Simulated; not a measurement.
**Charge transition levels of Be started in the widest void in zincblende GaSb**

Supercell of 65 atoms (a = 12.227 Å, b = 12.227 Å, c = 12.227 Å, α = 90.00°, β = 90.00°, γ = 90.00°), the single k point (¼, ¼, ¼) without its symmetry partners, the program with PAW and plane waves, without spin–orbit coupling. Each charge state was relaxed with PBEsol; where several starts ran, each row takes the lowest. The valence top and gap of the host come from its small cell on a dense mesh, with the band extrema sought between the mesh points, lined up by the mean potential. Energies hold the monopole and alignment terms (assumed dielectric constant 15.7) and put the Fermi level at the host's valence top.

PBEsol (host gap 0.00 eV):

| charge | energy less that of q = +2 (eV) | moment (μB) | nearest atoms to the placed atom or the middle of the vacant sites (Å) |
| --- | --- | --- | --- |
| +2 | 0.000 | 0 (no spin) | Sb 2.52, Sb 2.52, Sb 2.52, Ga 2.69 |
| +1* | 0.139 | 1.0 | Ga 2.59, Ga 2.59, Ga 2.59, Sb 2.69 |
| 0 | 0.146 | 0 (no spin) | Ga 2.27, Sb 2.61, Sb 2.61, Sb 2.61 |
| −1* | 0.644 | 1.0 | Ga 2.27, Sb 2.58, Sb 2.59, Sb 2.59 |

(1) Where do the PBEsol transition levels lie? A level (q/q′) is [E(q′) − E(q)]/(q − q′).

* the charge sits partly or wholly in a band of the host, so this cell can't place a level with this state, and a match or miss with it says little.

A level within a few tenths of an eV of an edge may be shallow, or near the edge only because that functional's gap is too small. A cell of this size at one k point can't place a shallow carrier.

Each state relaxed from few starts and may have missed a lower structure; the structure can change with the charge, also beyond the atoms listed.

PBEsol closes or nearly closes the host's gap, so its charge states and levels have no sound basis.

Spin–orbit coupling would shift the host's band edges by tenths of an eV or more.

By PBEsol the host's top filled band at this k point lies 0.25 eV below the valence top and its lowest empty band 0.45 eV above the conduction edge. A charge in those bands shifts the levels by as much, and the point-charge term doesn't apply to it.

A level outside the gap means that one of its two charge states isn't stable for a Fermi level in the gap, in this cell.

Results:

(1) Among the charges computed, from the valence top: (+2/0) at 0.07 eV, above the gap; (0/−1) at 0.50 eV (with a starred state), above the gap.

The clearest result is structural: between the +2 and neutral states, the shortest Be–Ga distance falls from 2.69 to 2.27 Å, while the three nearest Sb atoms move from 2.52 to 2.61 Å. Interstitial Be can give up both valence electrons, leaving a small, closed-shell cation that is drawn electrostatically towards the more electronegative Sb. When the two electrons return, the short Be–Ga contact suggests that they occupy a bonding orbital shared with Ga, rather than simply restoring an isolated Be atom. The negative state keeps almost the same local geometry, as would be expected if its extra electron contributes little to that bond.

The direct (+2/0) step resembles negative-U behaviour, with relaxation and electron pairing favouring two-electron transfer, but the +1 energy is too uncertain to establish it. Nor does the donor character of the interstitial conflict with the familiar acceptor role of Be in GaSb, which belongs to Be substituting for Ga; the relative abundance of the two sites remains undetermined here.

Wall-clock times, where recorded: PBEsol single point (5 runs, 2 to 64 atoms), 0.6 to 18 s each on 2 to 8 threads, plus one NVIDIA GB300 GPU for 2 of the runs; PBEsol relaxation (4 runs, 65 atoms), 25 to 41 s each on one NVIDIA GB300 GPU, with 8 threads. They ran on 2 to 8 threads of Arm Neoverse V2 (where recorded), plus one NVIDIA GB300 GPU for 6 of the runs. Launch command of the longest: `dft run in.yaml --threads 8 --pin off --max-ram 118750MiB --runs-dir r --events-out ev --progress --plain --backend cuda --devices 0,`. Each time covers all that its run computed. Some machines were shared, so the times are rough. The program was a development build.
